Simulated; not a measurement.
A crystal relaxed with r2SCAN has space group Pm (No. 6) and a = 5.716 Å, b = 3.623 Å, c = 6.263 Å, β = 90.1°.

| atom | site | x | y | z |
| --- | --- | --- | --- | --- |
| Xx | 1a | 0.0039 | 0.0000 | 0.3285 |
| Xx | 1b | 0.0011 | 0.5000 | 0.8370 |
| Xx | 1b | 0.5079 | 0.5000 | 0.1662 |
| Y | 1a | 0.5070 | 0.0000 | 0.6683 |
| N | 1a | 0.6242 | 0.0000 | 0.3248 |
| N | 1b | 0.6235 | 0.5000 | 0.8420 |
| N | 1b | 0.1251 | 0.5000 | 0.1673 |
| N | 1a | 0.1073 | 0.0000 | 0.6659 |

r2SCAN gives a direct gap of 0.79 eV at Γ. With PBE the gap is 0.51 eV and direct, at Γ. Meshes: r2SCAN 4×8×4, PBE 4×8×4. r2SCAN's ε∞ is 7.0, 7.5 and 7.1 along x, y and z.

Task: Which element is Xx?
A. Tl
B. Al
C. B
D. In

Result: D. Xx is In: YIn₃N₄ as one 8-atom ordering (Pm) on the wurtzite lattice. Around In lie 4 N at 2.17–2.19 Å; around In lie 4 N at 2.16–2.19 Å; around In lie 4 N at 2.14–2.19 Å; around Y lie 4 N at 2.21–2.29 Å; around N lie 3 In at 2.17 Å and 1 Y at 2.25 Å; around N lie 2 In at 2.14–2.16 Å and 2 Y at 2.21 Å; around N lie 4 In at 2.19 Å; around N lie 3 In at 2.19 Å and 1 Y at 2.29 Å.

No spin polarisation and no zero-point or thermal motion; the cell was built from a prototype and may be hypothetical.

Spin-orbit coupling is left out, which matters wherever the heavy atoms make up the band edges.

Run times: 5 timed runs behind this (inputs of 8 atoms) needed 6.4 s to 3.2 min of wall time each (median 20 s), on 4 threads of Intel Xeon 6975P-C (Granite Rapids). Of these: PBE band structure, 6.4 s; r2SCAN single point, 8 s; PBE relaxation, 20 s; r2SCAN relaxation, 26 s. The times give a sense of scale, and aren't a controlled comparison. The hosts were shared with other jobs. The program was a development build.
